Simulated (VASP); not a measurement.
# Sn: convergence, elastic tensor

Sn, Fd-3m (no. 227), 2 atoms in the cell. PBE, elastic tensor by finite differences; PAW potentials Sn_d (PBE set). VASP 6.6.1.

Wanted: bulk modulus within 3 %; shear modulus within 6 %; lowest eigenvalue of the elastic tensor within 10 %.

Geometry: relaxed with this functional.

POSCAR:
```
Sn
1.0
    0.0000000000      3.3273192659      3.3273192659
    3.3273192659      0.0000000000      3.3273192659
    3.3273192659      3.3273192659      0.0000000000
Sn
2
Direct
    0.7500000000      0.7500000000      0.7500000000
    0.5000000000      0.5000000000      0.5000000000
```

The series start from Plane-wave cutoff (eV): 360; k mesh: 14x14x14; Smearing width (eV): 0.2; SCF threshold (eV): 1e-7; Displacements: NFREE 2, POTIM 0.015. Each series keeps the choices made before it, and each single choice may use up half of a tolerance.

On the elastic constants: by a convention, VASP's IBRION = 6 tables leave the cell's pressure out of the nine constants of the upper-left block (C11, C12, …, C33), while the moduli follow from the slopes of stress against strain, which include it. A cell that was relaxed at other settings is under some stress, which a low cutoff or a coarse mesh can make large. So each run's own pressure, from the first "in kB" line of its OUTCAR, was added to those nine before the moduli below were worked out. For the runs in the tables it lies between −0.71 and 0.53 GPa (negative under tension).

## Plane-wave cutoff (eV)

| Plane-wave cutoff (eV) | Bulk modulus (GPa) | Shear modulus (GPa) | Lowest eigenvalue of the elastic tensor (GPa) |
|---|---|---|---|
| 240 | 47.33 | 27.88 | 32.83 |
| 290 | 33.22 | 18.98 | 24.2 |
| 360 | 36.68 | 21.15 | 26.4 |
| 430 | 35.74 | 20.32 | 25.68 |
| 530 (reference) | 35.69 | 20.29 | 25.64 |

Chosen: 430, the loosest value from which every tighter one stays within half of the tolerance.

## k mesh

| k mesh | Bulk modulus (GPa) | Shear modulus (GPa) | Lowest eigenvalue of the elastic tensor (GPa) |
|---|---|---|---|
| 4x4x4 | 38.21 | 11.39 | 9.4 |
| 6x6x6 | 35.16 | 16.38 | 18.01 |
| 8x8x8 | 35.24 | 16.05 | 18.6 |
| 10x10x10 | 35.61 | 18.31 | 22.31 |
| 14x14x14 | 35.74 | 20.32 | 25.68 |
| 18x18x18 (reference) | 35.76 | 20.84 | 26.43 |

Chosen: 14x14x14.

A joint check of all choices isn't shown.

## The input

INCAR:
```
SYSTEM = Sn
PREC     = Accurate       ! precision mode
ENCUT    = 430            ! plane-wave cutoff, eV
EDIFF    = 1E-7           ! SCF threshold, eV
ISMEAR   = 1              ! smearing method
SIGMA    = 0.2            ! smearing width, eV
LREAL    = .False.        ! projectors in reciprocal space
LASPH    = .True.         ! aspherical terms in the spheres
ALGO     = Normal         ! electronic algorithm
NELM     = 120            ! most SCF steps
LWAVE    = .False.        ! write WAVECAR
LCHARG   = .False.        ! write CHGCAR
GGA      = PE             ! functional
IBRION   = 6              ! ionic algorithm
NFREE    = 2            
POTIM    = 0.015          ! step
NSW      = 1              ! ionic steps
ISIF     = 3              ! what is computed and relaxed
KPAR     = 2             
```

KPOINTS:
```
Automatic mesh
0
Gamma
  14 14 14
  0 0 0
```

Commands:
```
cat potpaw_PBE.64/Sn_d/POTCAR > POTCAR
mpirun -np 2 vasp_std > vasp.out
```

Limits: the smearing width of 0.2 eV wasn't varied; the cell was relaxed beforehand at a higher cutoff and on a dense mesh; whether these settings would do for relaxing it wasn't tried.

The chosen input took VASP 6.6.1 930 s on 2 cores (Intel Xeon Platinum 8488C (Sapphire Rapids)), a shared host.

## An input that fails: cutoff far too low

It runs to its end, but against the unchanged starting input it is off by 2739 % in the bulk modulus, 2119 % in the shear modulus, 1694 % in the lowest eigenvalue of the elastic tensor.

Changes against the starting input:
```
- ENCUT = 360
+ ENCUT = 140
```
